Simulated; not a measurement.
The calculation used DFT PBE, scalar-relativistic, plane waves, PAW. All cells share a 420 eV cutoff and Γ-centred k meshes spaced about 0.3 Å⁻¹ or finer (0.25 for metals, 2π included). Collinear spin where magnetic atoms keep a moment.

These are static total energies at zero pressure.

Two relaxed structures of Ta3RhN4:

A. (no moments) Space group Pmmm (No. 47), orthorhombic, a = 3.196 Å, b = 4.386 Å, c = 6.127 Å. Ta on a site of symmetry mm2 has 6 N at 2.19–2.23 Å, 8 Ta at 3.01–3.20 Å and 4 Rh at 3.13 Å; around Ta on a site of symmetry mmm lie 6 N at 2.19–2.21 Å, 2 Rh at 3.06 Å and 10 Ta at 3.10–3.20 Å; around Rh lie 6 N at 2.19–2.22 Å and 10 Ta at 3.06–3.13 Å; N on a site of symmetry mmm has 6 Ta at 2.19 Å; N on a site of symmetry mm2 is surrounded by 4 Ta at 2.19–2.21 Å and 2 Rh at 2.22 Å; 1 more site not described.

B. (ferromagnetic moments up to 0.2 μB) Space group P4/mmm (No. 123), tetragonal, a = 3.532 Å, c = 7.969 Å. Ta on a site of symmetry 4/mmm is surrounded by 8 N at 2.18 Å; around Ta on a site of symmetry 4mm lie 4 N at 2.03 Å and 4 Rh at 3.02 Å; Rh is surrounded by 8 Ta at 3.02 Å and 8 N at 3.23 Å; N has 2 Ta at 2.03 Å, 2 Ta at 2.18 Å, 5 N at 2.50–2.56 Å and 2 Rh at 3.23 Å.

Question: Which would you expect to be lower, and how large is the difference?

Answer: B is lower, by 23 meV/atom. A has Ta and Rh ordered on rock salt sites, space group Pmmm (No. 47), 10.7 Å³/atom and no gap on its mesh; B has space group P4/mmm (No. 123), 12.4 Å³/atom and no gap. Counting N atoms around Rh and Ta (those within 1.25 times the shortest such distance or 1.15 times the sum of covalent radii; the shortest distance is added where it is long for a bond; a slash parts the counts of unlike sites), A has Ta 6, Rh 6 and B has Ta 4/8, Rh 8 from 3.2 Å. Their magnetic states differ too, which can make part of the margin. The lower one is the more open, so pressure narrows the difference. Both come from trial cells of a structure search, whose lowest cell (P4/mmm, 11.2 Å³/atom) lies 87 meV/atom below the lower of the two.

For metals, differences of a few meV/atom aren't resolved. Spin–orbit coupling, which can matter for Ta, is left out. The magnetic state reached may not be the lowest. Trial moments fell under 0.15 μB along the way in Pmmm; another start might hold them. Cells relaxed within their symmetry can be saddle points. Some types were kept out of the candidates beforehand, so the set may lack a known form.

Cost: 4 of the runs behind this (PBE cell relaxation; inputs of 8 atoms) needed 52 s to 4.9 min of wall time each, on one thread of Arm Neoverse V1. Launch command: `dft run input.yaml --threads 1 --pin off --max-ram 2560MiB --backend cpu --events-out ev --progress --plain --runs-dir out`. The hosts were shared with other jobs. The program was a development build.
